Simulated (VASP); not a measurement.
A run of VASP 6.6.1:

INCAR

```
SYSTEM = Nb
PREC     = Accurate       ! precision mode
ENCUT    = 520            ! plane-wave cutoff, eV
EDIFF    = 1E-6           ! SCF threshold, eV
ISMEAR   = 1              ! smearing method
SIGMA    = 0.1            ! smearing width, eV
LREAL    = .False.        ! projectors in reciprocal space
LASPH    = .True.         ! aspherical terms in the spheres
NELM     = 60             ! most SCF steps
ALGO     = Normal         ! electronic algorithm
ISIF     = 2              ! what is computed and relaxed
LWAVE    = .False.        ! write WAVECAR
LCHARG   = .False.        ! write CHGCAR
GGA      = PE             ! functional
IBRION   = 2              ! ionic algorithm
NSW      = 30             ! ionic steps
EDIFFG   = -0.02          ! ionic threshold
NCORE    = 4
```

File KPOINTS:

```
regular mesh
0
Gamma
  12 12 1
  0 0 0
```

POSCAR

```
Nb
1.0
    3.3100000000      0.0000000000      0.0000000000
    1.6550000000      2.3405234500      0.0000000000
    0.0000000000      0.0000000000     33.7241875700
Nb
9
Direct
    0.0000000000      0.0000000000      0.2223923100
    0.5000000000      0.0000000000      0.2917942300
    0.0000000000      0.0000000000      0.3611961600
    0.5000000000      0.0000000000      0.4305980800
    0.0000000000      0.0000000000      0.5000000000
    0.5000000000      0.0000000000      0.5694019200
    0.0000000000      0.0000000000      0.6388038400
    0.5000000000      0.0000000000      0.7082057700
    0.0000000000      0.0000000000      0.7776076900
```

Potentials or basis: VASP PAW PBE potentials, release 64 (Nb_sv).

The run is started by

```console
$ cat potpaw_PBE.64/Nb_sv/POTCAR > POTCAR
$ mpirun -np 8 vasp_std > vasp.out
```

Hardware: 8 MPI ranks on AMD EPYC 9R45 96-Core Processor (Zen 5), on a shared host.

How long does it take, and how much memory?

Wall time 30 min on 8 MPI ranks on AMD EPYC 9R45 96-Core Processor (Zen 5), on a shared host, peak memory 0.21 GiB a rank. Counts: scf iterations 234, k points 43, ion steps 20.
